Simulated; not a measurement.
Method: DFT PBE, scalar-relativistic, plane waves, PAW. All cells share a 420 eV cutoff and Γ-centred k meshes spaced at most about 0.3 Å⁻¹ (about 0.25 or finer for metals, 2π included). No spin polarisation.

The zero of energy is the elements' standard structures at the same level (O₂ as a molecule); no fitted shifts are applied.

Temperature and zero-point effects are left out. The comparison covers the computed candidates alone. Weakly bound directions are ill-defined at this level, which has no dispersion term. These runs have no spin–orbit coupling, which can matter for I and Ta. The reference form of I is held partly by dispersion forces, which this level lacks.

A search for Ta2SiI2O gave 4 distinct relaxed structures. Coordination counts I or O atoms around Si and Ta (for each partner element, those within 1.25 times its shortest distance or 1.15 times the sum of covalent radii, where it is the nearest in units of that sum or under 1.3; a plus sign parts groups by distance over the sum of covalent radii; the shortest distance is added where it exceeds 1.18 times the sum of covalent radii). Cells relaxed within their symmetry can be saddle points.

Q: What is the best candidate for Ta2SiI2O?

A: The one with space group I4mm (No. 107), reached from: a relaxed cell, shaken at random and relaxed again. It has a = 4.098 Å, c = 18.995 Å, 26.6 Å³/atom, no gap on the mesh. Ta has 2 O at 2.11 Å, 2 Si at 2.61 Å, 4 Ta at 2.90 Å and 2 I at 3.07 Å; around Si lie 1 I at 2.50 Å and 4 Ta at 2.61 Å; around I on its first site lie 4 Ta at 3.07 Å and 4 O at 3.40 Å; O is surrounded by 4 Ta at 2.11 Å and 4 I at 3.40 Å; 1 more site not described. Its energy over the elements is −0.66 eV/atom. It lies below the elements, which doesn't yet make it stable against other compounds or structures. An observed structure of this formula, if there is one, may be missing.

```
Ta Si I O
1.0
    -2.04881    2.04881    9.49741
     2.04881   -2.04881    9.49741
     2.04881    2.04881   -9.49741
Ta Si I O
2 1 2 1
Direct
  0.05802 0.55802 0.50000
  0.55802 0.05802 0.50000
  0.64331 0.64331 0.00000
  0.43742 0.43742 0.00000
  0.77470 0.77470 0.00000
  0.03127 0.03127 0.00000
```

Q: How much higher is the Cmmm structure with 22.5 Å³/atom and coordination Ta 1+4, Si 4 from 3.2 Å (reached from: CeAlCu2Ni2 type (Cmmm))?

A: 0.39 eV/atom. It has no gap on its mesh.

Q: How much higher is the P4mm structure with 24.9 Å³/atom and coordination Ta 4, Si 5 from 3.8 Å (reached from: LaGdBr2O2 type (P4mm))?

A: 207 meV/atom. It has no gap on its mesh.
